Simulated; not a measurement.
Computed with DFT PBE, scalar-relativistic, plane waves, PAW. All cells share a 420 eV cutoff and Γ-centred k meshes spaced about 0.3 Å⁻¹ or finer (0.25 for metals, 2π included). These runs have no spin polarisation.

All energies are static (0 K, no zero-point motion).

Compare these two cells of ScWSe₂O₂, each relaxed at this level.

A.

```cif
data_structure
_symmetry_space_group_name_H-M 'I4/mmm'
_symmetry_Int_Tables_number 139
_cell_length_a 5.3216
_cell_length_b 5.3216
_cell_length_c 7.7707
_cell_angle_alpha 90.000
_cell_angle_beta 90.000
_cell_angle_gamma 90.000
_cell_volume 220.06
loop_
_atom_site_label
_atom_site_type_symbol
_atom_site_symmetry_multiplicity
_atom_site_Wyckoff_symbol
_atom_site_fract_x
_atom_site_fract_y
_atom_site_fract_z
_atom_site_occupancy
Sc1 Sc 2 a 0.00000 0.00000 0.00000 1
W1 W 2 b 0.50000 0.50000 0.00000 1
Se1 Se 4 c 0.00000 0.50000 0.00000 1
O1 O 4 e 0.00000 0.00000 0.26419 1
```

B.

```cif
data_structure
_symmetry_space_group_name_H-M 'Fmm2'
_symmetry_Int_Tables_number 42
_cell_length_a 7.3366
_cell_length_b 7.6222
_cell_length_c 8.5626
_cell_angle_alpha 90.000
_cell_angle_beta 90.000
_cell_angle_gamma 90.000
_cell_volume 478.83
loop_
_atom_site_label
_atom_site_type_symbol
_atom_site_symmetry_multiplicity
_atom_site_Wyckoff_symbol
_atom_site_fract_x
_atom_site_fract_y
_atom_site_fract_z
_atom_site_occupancy
Sc1 Sc 4 a 0.50000 0.00000 0.56192 1
W1 W 4 a 0.50000 0.00000 0.94786 1
Se1 Se 8 c 0.50000 0.74629 0.78528 1
O1 O 8 d 0.77792 0.00000 0.54063 1
```

Problem. Which is lower in energy, and by how much?

Solution. B is lower, by 112 meV/atom. A has space group I4/mmm (No. 139), 18.3 Å³/atom and no gap on its mesh; B has space group Fmm2 (No. 42), 20.0 Å³/atom and no gap. Counting O or Se atoms around Sc and W (for each partner element, those within 1.25 times its shortest distance or 1.15 times the sum of covalent radii, where it is the nearest in units of that sum or under 1.3; a plus sign parts groups by distance over the sum of covalent radii), A has Sc 6, W 2+4 and B has Sc 6, W 4. The lower one is the more open, so pressure narrows the difference. Both come from trial cells of a structure search.

Spin–orbit coupling, which can matter for W, is left out. In I4/mmm, Fmm2 an odd number of electrons in the primitive cell allows no gap without spin; a larger cell or a magnetic state could open one. A magnetic state wasn't ruled out in cells without spin, among them Fmm2. B has imaginary phonons (to 47i cm⁻¹ on its k mesh, which matters in a metal), so it may be a saddle point. Other cells relaxed within their symmetry can be saddle points.

Wall time of the runs, where recorded: PBE cell relaxation (2 runs, 6 atoms), 25 s to 2.4 min each on one thread; PBE phonon run, 27 min on 3 threads. They ran on AMD EPYC 9R14 (Zen 4). Launch command of the longest: `dft run input.yaml --threads 3 --pin off --max-ram 7680MiB --backend cpu --events-out ev --progress --plain --runs-dir out`. The times give a sense of scale, and aren't a controlled comparison. The hosts were shared, so the times are rough. The program was a development build.
